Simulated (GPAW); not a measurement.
Runs of GPAW 26.7.0 on CrBr2. It takes space group Fm-3m (No. 225, cubic). The conventional cell has a = 6.615 Å, b = 6.615 Å, c = 6.615 Å, α = 90.00°, β = 90.00°, γ = 90.00°. Around Cr (site symmetry m-3m) lie 8 Br at 2.86 Å. Br (site symmetry -43m) is surrounded by 4 Cr at 2.86 Å. Measurements of this composition are mostly on another form, of space group No. 12.

```csv
level,potentials or basis,spin,U,fixed moment (μB),gap on the mesh (eV),pressure (GPa),moment (μB)
PBE+U,"GPAW PAW data sets (gpaw-data 1.2.1), pw","collinear, random start",Cr d U = 6 eV,-,none,5.0,4.00
PBEsol,"PAW data sets generated in the run's folder for this functional, pw","collinear, ferromagnetic start",-,1.0,-,-9.1,1.00
PBEsol+U,"PAW data sets generated in the run's folder for this functional, pw",off,Cr d U = 7 eV,-,2.91,-0.6,-
PBE+U,"GPAW PAW data sets (gpaw-data 1.2.1), pw","collinear, ferromagnetic start",Cr d U = 6 eV,-,none,5.0,4.00
PBE+U,"GPAW PAW data sets (gpaw-data 1.2.1), pw","collinear, ferromagnetic start",Cr d U = 6 eV,1.0,-,(a),1.00
```

Alike in all rows: task single point; cell as given; k mesh 5 × 5 × 5; cutoff (eV) 600; smearing gaussian 0.05 eV.

**Question.** Estimate the missing entries.

**Answer.** (a) 1.7.

Caveats: the total moment is fixed, so each spin has its own Fermi level (some runs); an odd mesh through Γ misses points on the zone boundary, where band edges often lie (some runs).

A k mesh can miss the band edges, and the runs leave out spin-orbit coupling on Br.

A gap of «none» marks a metal or a gap under the smearing width.

Wall time of the runs with 3 atoms in the input: PBEsol+U single point, 11 s; PBE+U single point (3 runs), 16 to 43 s each; PBEsol single point, 22 s. They ran on one thread of Intel Xeon 6975P-C (Granite Rapids). Each time covers all that its run computed. The hosts were shared with other jobs, which can slow a run.
